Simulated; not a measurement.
# MoTe2: a single-point run

Aim: a sound single-point run of MoTe2. The structure is shown as the input types it. The cell is built on a prototype (CdCl2 type) and needn't be the phase found in nature.

Method: density functional or hybrid calculation with the settings of its input, plane waves (as first typed).

3 further runs of the same task are left out: 3 that didn't finish.

## Step 1: The starting structure

The structure is trigonal, space group R-3m (No. 166). The conventional cell has a = 3.502 Å, b = 3.502 Å, c = 21.206 Å, α = 90.00°, β = 90.00°, γ = 120.00°. Around Mo (site symmetry -3m) lie 6 Te at 2.73 Å. Around Te (site symmetry 3m) lie 3 Mo at 2.73 Å.

Coordinates:

```cif
data_structure
_symmetry_space_group_name_H-M 'R-3m:H'
_symmetry_Int_Tables_number 166
_cell_length_a 3.5019
_cell_length_b 3.5019
_cell_length_c 21.2063
_cell_angle_alpha 90.000
_cell_angle_beta 90.000
_cell_angle_gamma 120.000
_cell_volume 225.22
loop_
_atom_site_label
_atom_site_type_symbol
_atom_site_symmetry_multiplicity
_atom_site_Wyckoff_symbol
_atom_site_fract_x
_atom_site_fract_y
_atom_site_fract_z
_atom_site_occupancy
Mo1 Mo 3 a 0.00000 0.00000 0.00000 1
Te1 Te 6 c 0.00000 0.00000 0.24656 1
```

## Step 2: The calculation

input.yaml reads:

```yaml
crystal:
  lattice:
    - [1.7509539888, 1.0109137567, 7.0687660149]
    - [-1.7509539888, 1.0109137567, 7.0687660149]
    - [0.0, -2.0218275135, 7.0687660149]
  atoms:
    - { symbol: Mo, position: [0.0, 0.0, 0.0] }
    - { symbol: Te, position: [0.2465646676, 0.2465646676, 0.2465646676] }
    - { symbol: Te, position: [0.7534353324, 0.7534353324, 0.7534353324] }
kpoints:
  mp_grid: { grid: [6, 6, 6] }
hamiltonian:
  xc: pbe
scf:
  occupations: { method: methfessel_paxton, width: 1.5 }
  n_extra_bands: 4
output:
  forces: true
  stress: true
  eigenvalues: true
```

Started as:

```
dft run input.yaml --threads 4 --pin off --max-ram 3686MiB --backend cpu --events-out ev --progress --plain --runs-dir out
```

Q: Will this input give a usable result? If not, why, and what should change?

The run converged and reported no error. That alone doesn't make the input a sound one.

The suspect setting: scf.occupations.method is methfessel_paxton; scf.occupations.width is 1.5. Occupations are smeared over electronvolts, wider than many features of the bands.

To check: set scf.occupations.method to fermi_dirac and scf.occupations.width to 0.02.

Timing: of two timed runs behind this (inputs of 3 atoms), the shorter took 1.2 s of wall time and the longer 1.5 s, on 4 threads (processor not recorded). For example: PBE single point, 1.5 s. The program was a development build.
